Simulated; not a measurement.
## CsLuS2 single point

Input file of the program:

```yaml
crystal:
  lattice:
    - [2.020022, 3.498774, 0.0]
    - [-2.020022, 3.498774, 0.0]
    - [0.0, -2.332516, 7.706221]
  atoms:
    - { symbol: Lu, position: [0.5, 0.5, 0.5] }
    - { symbol: S, position: [0.2303, 0.2303, 0.6909] }
    - { symbol: S, position: [0.7697, 0.7697, 0.3091] }
    - { symbol: Cs, position: [0.0, 0.0, 0.0] }
  symmetry: { tolerance: 0.0003 }
kpoints:
  mp_grid: { grid: [7, 7, 7], shift: [0, 0, 0] }
  band_path:
    path:
      - [0.0, 0.0, 0.0]
      - [0.0, 0.0, 0.5]
      - [0.31806415, -0.31806415, 0.5]
      - [0.31806415, -0.36387171, 0.18193585]
      - [0.5, 0.0, 0.0]
      - [0.0, 0.0, 0.0]
      - [0.34096793, -0.34096793, 0.0]
      - [0.31806415, -0.34096793, 0.34096793]
      - [0.0, -0.5, 0.5]
      - [0.0, 0.0, 0.0]
    npoints: 6
magnetization:
  spin_polarized: false
scf:
  occupations: { method: fermi_dirac }
  lower_state_search: "off"
  max_iter: 200
hamiltonian:
  pseudopotentials: { kind: paw }
  xc: pbe
basis:
  ecutwfc: 420
  fft_grid_basis: typed
output:
  forces: true
  stress: true
  eigenvalues: true
  bader: true
  populations: true
  elf: true
  write_potential: true
  volumetric_format: npy
  dos:
    e_range: [-12, 8]
    de: 0.05
    projected: { site_lists: { Cs: [Cs], Lu: [Lu], S: [S] } }
checkpoint:
  read: saved_state
```

The run starts from an earlier solution of this cell. 

Excerpt of what it printed:

```
Warning: crystal.lattice misses the space group found at crystal.symmetry.tolerance 3.0e-4 in a digit that the deck types, which is why this is a warning: making the lattice exact moves one of its numbers by a whole unit of that number's last typed decimal, or more. The operation that it misses by the most changes a squared length by the fraction 3.33e-6.
Lu: projections on atomic orbitals take those of the free atom [Kr 4d10] 4f14 5s2 5p6 5d1 6s2, of charge +0.00 (hamiltonian.pseudopotentials.projection_atoms); the dataset's partial waves leave at most 5.1e-5 of an orbital's norm unspanned inside its sphere
Pseudopotentials: kind: paw
Pseudopotential: Lu, paw, valence charge 25, recommended cutoff 420 eV (normal), Lu.paw
Pseudopotential: S, paw, valence charge 6, recommended cutoff 420 eV (normal), S.paw
Pseudopotential: Cs, paw, valence charge 9, recommended cutoff 420 eV (normal), Cs.paw
Functional definition: PBE
  exchange = pbe_x(kappa = kappa, mu = beta*pi^2/3)
  correlation = pbe_c(beta = beta)
Crystal: 4 atoms, lattice volume = 108.929 Å³
Basis set: ecut = 420 eV, 2131 PW (Γ), exchange–correlation on 60×60×108 points (8 copies of the dense FFT grid, shifted against one another)
Bands: 28, of which v1, the nominal top of the filled ones, is band 23 counted from 1 (22 counted from 0)
Symmetry: 12 space group operations
Space group: R-3m (ITA 166), of the structure as read, at distance tolerance 1.4e-3 Å
k-points: 44 of 343
Initial density: read from a saved state, or passed on in memory by an earlier SCF of this step, an earlier step, the calling program or the single point that the run made first
Functional: x = pbe(κ = 0.804, μ = 0.2195), c = pbe(β = 0.0667)
Free energy (F): -22214.3972 eV
Harris-Foulkes:  -22214.3972 eV  (|F-HF|=6.56e-9)
Internal energy: -22214.3972 eV  (E = F + TS)
E sigma→0 (E₀):  -22214.3972 eV
Entropy (-TS):    0.0000 eV (-0.001 meV/atom)
Fermi energy:    8.7019 eV
--- Per-component energies (eV) ---
  E_band       = -116.6927
  E_kinetic    = 776.2027
  E_local      = -9564.1749  (includes V_loc(G=0)·N_el)
  E_nonlocal   = 662.6845
  E_hartree    = 4123.8817
  E_xc         = -589.5983
  E_vxc        = -563.4119  (∫ρ·V_xc dr)
  E_paw        = -13640.6330  (= ΣΔE_a)
  E_vpaw       = 324.2509  (= ΣTr[D̂ρ^β])
  E_aug_tail   = 0.0000  (compensation charges beyond the density's cutoff)
  E_ewald      = -3982.7598
  E_smearing   =  0.0000  (= −TS)
--- Forces (eV/Å), atoms counted from 1 ---
  atom   1  Lu     0.0000     0.0000     0.0000
  atom   2  S      0.0000     0.0000    -0.6725
  atom   3  S      0.0000     0.0000     0.6725
  atom   4  Cs     0.0000     0.0000     0.0000
--- Stress (GPa, compression-positive) ---
        0.0104       0.0000       0.0000
        0.0000       0.0104       0.0000
        0.0000       0.0000       2.8687
  P = ⅓ Tr σ = 0.9632 GPa (9.632 kbar)
--- Bader charges: 4 sites ---
  site symbol  charge [e]  shift [e]
     0     Lu      1.9348     0.0002
     1      S     -1.3450     0.0001
     2      S     -1.3450     0.0001
     3     Cs      0.7552     0.0000
```

Absolute energies hang on the potentials; compare differences alone.

Origin: a known structure type with other elements, at an estimated volume, so it need not be a known compound.

The run behind this (4 atoms in its input) took 38 s on one thread (processor not recorded). The program was a development build.
